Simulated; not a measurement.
Computed with DFT PBE, scalar-relativistic, plane waves, PAW. Settings: cutoff 420 eV, Γ-centred meshes spaced at most about 0.3 Å⁻¹, and about 0.25 Å⁻¹ or finer for metals (2π included), Gaussian smearing. No spin polarisation.

These are static total energies at zero pressure.

Two relaxed structures of Be2S:

A.

Space group P-4m2 (No. 115). a = 3.158 Å, b = 3.158 Å, c = 3.940 Å, α = 90.00°, β = 90.00°, γ = 90.00°
```csv
atom,site,symmetry,x,y,z
Be,2g,2mm.,0.0000,0.5000,0.1685
S,1c,-4m2,0.5000,0.5000,0.5000
```

B.

Space group C2/m (No. 12). a = 5.528 Å, b = 3.907 Å, c = 8.392 Å, α = 90.00°, β = 91.97°, γ = 90.00°
```json
{"atom": "Be", "site": "4i", "symmetry": "m", "x": "0.1159", "y": "0.0000", "z": "0.2096"}
{"atom": "Be", "site": "4e", "symmetry": "-1", "x": "0.2500", "y": "0.2500", "z": "0.0000"}
{"atom": "S", "site": "4i", "symmetry": "m", "x": "0.7603", "y": "0.0000", "z": "0.2659"}
```

Question: Which form is favoured at zero pressure, and by what margin per atom?

Answer: B is lower, by 98 meV/atom. A has space group P-4m2 (No. 115), 13.1 Å³/atom and no gap on its mesh; B has space group C2/m (No. 12), 15.1 Å³/atom and no gap. Counting S atoms around Be (those within 1.25 times the shortest such distance or 1.15 times the sum of covalent radii; the shortest distance is added where it is long for a bond; a slash parts the counts of unlike sites), A has Be 2 and B has Be 2 from 2.4 Å/3. Origin: A, invented, then shaken at random and relaxed again; B, invented. The lowest form computed isn't among them: it has space group Pnma (No. 62), 15.1 Å³/atom and lies 203 meV/atom below the best shown.

No dispersion correction is applied, so the spacing and binding between layers, chains or molecules are poorly described (P-4m2, C2/m), and this can change margins and order among such cells. Cells relaxed within their symmetry can be saddle points. Some types were kept out of the candidates beforehand, so the set may lack a known form.
